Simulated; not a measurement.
Here is an unrelaxed guess for YAl2N3.

```
CELL_PARAMETERS angstrom
-1.71661 1.71661 7.28296
1.71661 -1.71661 7.28296
1.71661 1.71661 -7.28296
ATOMIC_POSITIONS crystal
Y 0.00000 0.00000 0.00000
Al 0.33333 0.33333 0.00000
Al 0.66667 0.66667 0.00000
N 0.83333 0.83333 0.00000
N 0.16667 0.16667 0.00000
N 0.50000 0.50000 0.00000
```

Level of theory: DFT PBE, scalar-relativistic, plane waves, PAW. Cutoff 420 eV; k points 8×8×8 on the computed 6-atom cell (Γ-centred); Gaussian smearing, width 0.10 eV; no spin polarisation.

The zero of energy is the elements' standard structures at the same level (N₂ as a molecule); no fitted shifts are applied.

Problem. How far from equilibrium is it?

Solution. The pressure is -27.7 GPa (the mean over three directions, positive in compression), the largest force is 1.37 eV/Å, and the energy is −0.56 eV/atom against the elements. The shortest distance is 2.43 Å.

Problem. How much does it gain on relaxing, and where does it end?

Solution. Relaxing gains about 0.47 eV/atom in 11 ionic steps and ends at −1.028 eV/atom on the finer mesh. The symmetry stays I4/mmm (No. 139). The volume per atom shrinks by 22.6 %, from 14.3 to 11.1 Å³. The shortest distance goes from 2.43 Å (Al–N and Y–N) to 1.90 Å (Al–N). Conventional cell: a = 3.227 Å, c = 12.769 Å. Y is surrounded by 6 N at 2.28 Å and 8 Al at 3.17 Å; around Al lie 1 N at 1.90 Å, 5 N at 2.20–2.28 Å, 4 Al at 3.02 Å and 4 Y at 3.17 Å; N on a site of symmetry 4mm has 1 Al at 1.90 Å, 1 Y at 2.28 Å and 4 Al at 2.28 Å; 1 more site not described.

The last run used a 12×12×12 mesh for its 6-atom cell and Gaussian smearing of 0.02 eV. The relaxation can't lower the symmetry of the start. A structure relaxed within its symmetry needn't be a true minimum. Another cell of YAl2N3 relaxed alike, in P6_3mc, lies 162 meV/atom lower, so this cell isn't the stable form at this level.

Wall times, where recorded: PBE single point (2 runs, 6 atoms), 4.2 to 17 s each; PBE cell relaxation (3 runs, 6 to 12 atoms), 23 to 73 s each. They ran on one thread of AMD EPYC 7R43 (Zen 3). Launch command: `dft run input.yaml --threads 1 --pin off --max-ram 2560MiB --backend cpu --events-out ev --progress --plain --runs-dir out`. This isn't a like-for-like benchmark. The hosts were shared, and the program was a development build.
